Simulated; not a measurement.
# Charge transition levels of N started in the widest void in wurtzite AlN

Supercell of 97 atoms (a = 9.341 Å, b = 10.787 Å, c = 9.967 Å, α = 90.00°, β = 90.00°, γ = 90.00°), the single k point (¼, ¼, ¼) without its symmetry partners, the program with PAW and plane waves, without spin–orbit coupling. Each charge state was relaxed with PBEsol; other functionals are single points on PBEsol atoms; where several starts ran, each row takes the lowest. The valence top and gap of the host come from its small cell on a dense mesh, with the band extrema sought between the mesh points, lined up by the mean potential. Energies hold the monopole and alignment terms (assumed dielectric constant 8.5) and put the Fermi level at the host's valence top.

PBEsol (host gap 4.09 eV):

```tsv
charge	energy less that of q = +1 (eV)	moment (μB)	nearest atoms to the placed atom or the middle of the vacant sites (Å)
+1	0.000	2.0	N 1.28, Al 1.89, Al 1.91, N 2.62
0	1.429	1.0	N 1.37, Al 1.84, Al 1.86, Al 2.21
−1	3.560	0 (no spin)	N 1.51, Al 1.77, Al 1.89, Al 1.91
−2	8.409	1.0	Al 1.92, Al 1.97, Al 2.04, Al 2.05
−3	11.546	0 (no spin)	Al 1.93, Al 1.95, Al 1.95, Al 2.02
```

(1) Where do the PBEsol transition levels lie? A level (q/q′) is [E(q′) − E(q)]/(q − q′).

HSE06 (host gap 5.54 eV):

```csv
charge,energy less that of q = +1 (eV),moment (μB),nearest atoms to the placed atom or the middle of the vacant sites (Å)
+1,0.000,2.0,"N 1.28, Al 1.89, Al 1.91, N 2.62"
0,2.256,1.0,"N 1.37, Al 1.84, Al 1.86, Al 2.21"
−1,5.300,0 (no spin),"N 1.51, Al 1.77, Al 1.89, Al 1.91"
−2,11.266,1.0,"Al 1.92, Al 1.97, Al 2.04, Al 2.05"
−3,15.261,0 (no spin),"Al 1.93, Al 1.95, Al 1.95, Al 2.02"
```

(2) Where do the HSE06 transition levels lie? A level (q/q′) is [E(q′) − E(q)]/(q − q′).

(3) By HSE06 the formation energies against the elements at the valence top are 2.62 eV (q = +1), 4.87 eV (q = 0), 7.91 eV (q = −1), 13.88 eV (q = −2), 17.87 eV (q = −3). Which of these states is stable with the Fermi level 1.39 eV above the valence top?

A level within a few tenths of an eV of an edge may be shallow, or near the edge only because that functional's gap is too small. A cell of this size at one k point can't place a shallow carrier.

Semilocal functionals tend to spread a hole or an electron that a hybrid traps, and a hybrid on PBEsol atoms lacks the distortion that traps it.

Each state relaxed from few starts and may have missed a lower structure; the structure can change with the charge, also beyond the atoms listed.

The alignment term reaches 0.33 eV here, and the levels are uncertain by a good part of that.

Results:

(1) Among the charges computed, from the valence top: (+1/0) at 1.43 eV; (0/−1) at 2.13 eV; (−1/−3) at 3.99 eV. The state −2 is never the lowest among those computed.

(2) Among the charges computed, from the valence top: (+1/0) at 2.26 eV; (0/−1) at 3.04 eV; (−1/−3) at 4.98 eV. The state −2 is never the lowest among those computed.

(3) E(q) + q·E_F gives 4.01 eV (q = +1), 4.87 eV (q = 0), 6.52 eV (q = −1), 11.10 eV (q = −2), 13.70 eV (q = −3), so q = +1 (charges beyond the list could lie lower).

The interstitial nitrogen doesn't stay isolated in the void but bonds to a lattice nitrogen, and the charge it can take is set by the antibonding orbitals of that pair. In the +1 state the pair resembles O₂, with two unpaired π* electrons. Further electrons fill the π* shell and stretch the N–N distance from 1.28 to 1.37 and then 1.51 Å, about a single bond. The next electrons must enter σ*, and in the −2 and −3 states no nitrogen remains within bonding distance, which suggests separate nitride-like ions held by aluminium. The energy regained by breaking the bond and completing the nitride shell probably explains why −2 is skipped, a negative-U behaviour.

Both functionals put (+1/0) and (0/−1) deep, around the middle of the gap, so among the computed states the defect can compensate acceptors as well as donors rather than supply free carriers. The HSE06 (−1/−3) level lies high in the gap, but as an equilibrium level it doesn't show how readily the N–N bond breaks on electron capture.

Wall-clock times, where recorded: PBEsol single point (2 runs), 0.7 to 31 s each on 7 threads; PBEsol relaxation (5 runs, 97 atoms), 5.2 to 49 s each on one NVIDIA GB200 or GB300 or H100 GPU, with 2 to 8 threads; HSE06 single point (8 runs), 11 s to 5.6 min each on 2 to 8 threads, plus one NVIDIA GB200 or GB300 or H100 GPU for 6 of the runs. They ran on 2 to 8 threads of AMD EPYC 7R13 or Arm Neoverse V2 (where recorded), plus one NVIDIA GB200 or GB300 or H100 GPU for 11 of the runs. Each time covers all that its run computed. Some machines were shared with other jobs. The program was a development build.
